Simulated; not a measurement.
These are results of DFT PBE, scalar-relativistic, plane waves, PAW, not measurements. The screen uses 420 eV, coarse Γ-centred meshes (up to 0.6 Å⁻¹ on the start cell), Gaussian smearing of 0.2 eV, tolerances of 0.08 eV/Å and 0.8 GPa and 16 steps at most, with the symmetry of each start kept. No spin polarisation. Energies are free energies per atom, good to about 0.1 eV/atom between metallic cells, end volumes are rough, and groups of ends are read at 0.1 Å.

Two trial cells of TaF, not yet relaxed:

A.

```yaml
crystal:
  lattice:
    - [3.31028, 0.00000, 0.00000]
    - [0.00000, 3.31028, 0.00000]
    - [0.00000, 0.00000, 2.47767]
  atoms:
    - { symbol: Ta, position: [0.50000, 0.50000, 0.10275] }
    - { symbol: F, position: [0.00000, 0.00000, 0.42606] }
```

B.

```yaml
crystal:
  lattice:
    - [3.03717, 0.00000, 0.00000]
    - [0.00000, 3.03717, 0.00000]
    - [0.00000, 0.00000, 3.07691]
  atoms:
    - { symbol: Ta, position: [0.50000, 0.50000, 0.50000] }
    - { symbol: F, position: [0.00000, 0.00000, 0.50000] }
```

Question: Compare their energies before and after the relaxation.

Answer: As given, B is lower by 0.33 eV/atom. Relaxed, both fall into the same structure. A goes from P4mm at 13.6 Å³/atom to P4/mmm at 13.9 Å³/atom and gains 0.56 eV/atom. B goes from P4/mmm at 14.2 Å³/atom to P4/mmm at 13.9 Å³/atom and gains 0.22 eV/atom. The closest pair in A goes from Ta–F at 2.47 Å to Ta–F at 2.28 Å. The closest pair in B goes from Ta–F at 2.15 Å to Ta–F at 2.30 Å. At the end, in A: Ta is surrounded by 4 F at 2.28 Å and 2 Ta at 2.68 Å; F has 4 Ta at 2.28 Å and 2 F at 2.68 Å. The lowest end among all the guesses of this search lies 1.22 eV/atom under the better of the two.

Spin–orbit coupling, which can matter for Ta, is left out.

Time and hardware: of two of the runs behind this (PBE cell relaxation; inputs of 2 atoms), the shorter needed 10 s of wall time and the longer 17 s, on one thread of Arm Neoverse V2. Launch command: `dft run input.yaml --threads 1 --pin off --max-ram 2560MiB --backend cpu --events-out ev --progress --plain --runs-dir out`. The hosts were shared with other jobs. The program was a development build.
